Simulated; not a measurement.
## GaGe3 on several prototypes: a ranking of structure types by relaxed energy, step by step

Program: an electronic-structure code, Python API.

Typed at the interpreter:
```pycon
>>> import warnings
>>> import dft as az
>>> import numpy as np
>>> import spglib
>>> def cu3au(A, B, a):
...     return (
...         az.Lattice.cubic(a)
...         .space_group(221)
...         .atom(A, [0, 0, 0])
...         .atom(B, [0, 0.5, 0.5])
...     )
...
>>> def fe3al(a_site, b_site, a):
...     return (
...         az.Lattice.fcc(a)
...         .space_group(225)
...         .atom(a_site, [0, 0, 0])
...         .atom(b_site, [0.5, 0.5, 0.5])
...         .atom(b_site, [0.25, 0.25, 0.25])
...         .primitive()
...     )
...
>>> def reo3(A, B, a):
...     return (
...         az.Lattice.cubic(a)
...         .space_group(221)
...         .atom(A, [0, 0, 0])
...         .atom(B, [0.5, 0, 0])
...     )
...
>>> def compute(name, crystal):
...     calc = (
...         crystal.calculation()
...         .functional('PBE')
...         .basis(500)  # plane waves up to this kinetic energy
...         .kpoints(spacing=0.3)  # the mesh must be finer for metals
...         .occupations('gaussian', width=0.1)
...         .stress()
...         .band_table()  # levels at the mesh points
...     )
...     calc = calc.relax(force_tolerance=0.02, cell=True)
...     return calc.run(threads=1)
...
>>> def relaxed_twice(name, crystal):
...     # the second pass draws mesh and plane waves anew for the relaxed cell
...     first = compute(name, crystal)
...     again = az.Crystal(lattice=az.Lattice.of(first.lattice.cell_ang))
...     for site in first.report['lattice']['sites']:
...         again = again.atom(site['symbol'], site['position_frac'])
...     return compute(name, again)
...
>>> def pressure_gpa(outcome):
...     return float(np.trace(outcome.report['stress_gpa']) / 3)
...
>>> def space_group(outcome):
...     sites = outcome.report['lattice']['sites']
...     kinds = sorted({site['symbol'] for site in sites})
...     cell = (outcome.lattice.cell_ang, [site['position_frac'] for site in sites], [kinds.index(site['symbol']) for site in sites])
...     return spglib.get_spacegroup(cell, symprec=0.01)
...
>>> def volume_per_atom(outcome):
...     return abs(np.linalg.det(outcome.lattice.cell_ang)) / len(outcome.lattice.sites)
...
>>> # a is a first guess in angstrom
>>> warnings.simplefilter('ignore', az.DeckWarning)
>>> phases = {}
>>> phases['Cu3Au'] = cu3au('Ga', 'Ge', 4.27)
>>> phases['Fe3Al'] = fe3al('Ga', 'Ge', 6.77)
>>> phases['ReO3'] = reo3('Ga', 'Ge', 4.66)
>>> done = {}
>>> for name, crystal in phases.items():
...     try:
...         done[name] = relaxed_twice(name, crystal)
...     except az.NonConvergedError as error:
...         print(name, 'did not converge:', str(error)[:120])
...

>>> energy = {name: o.report['energy_sigma0_ev'] / len(o.lattice.sites) for name, o in done.items()}
>>> lowest = min(energy.values())
>>> rows = [(name, len(o.lattice.sites), 1000 * (energy[name] - lowest), pressure_gpa(o), space_group(o), volume_per_atom(o)) for name, o in done.items()]
>>> rows.sort(key=lambda row: row[2])
>>> print('     phase       atoms  dE (meV/atom)     P (GPa)  space group  V (A^3/atom)')
     phase       atoms  dE (meV/atom)     P (GPa)  space group  V (A^3/atom)
>>> for row in rows:
...     print(f'{str(row[0]):>10}  {row[1]:10d}  {row[2]:13.1f}  {row[3]:10.2f}  {str(row[4]):>11}  {row[5]:12.3f}')
...
     Cu3Au           4            0.0       -0.00  Pm-3m (221)        19.384
     Fe3Al           4           45.7       -0.00  Fm-3m (225)        19.573
      ReO3           4          640.4        0.01  Pm-3m (221)        32.043
>>> print('order:', ' < '.join(row[0] for row in rows))
order: Cu3Au < Fe3Al < ReO3
```

Pressure is positive in compression. The cells are built on prototypes, so most aren't the phase found in nature. Rows bear the name of their start, and a relaxation keeps or raises the symmetry. Differences under about 40 meV an atom lie within the error of mesh and functional. Timing: 55 s on 1 thread of Arm Neoverse V2, with other jobs on the host, peak memory 0.51 GiB.

(Lines on the test bed's own set-up are left out of the output.)
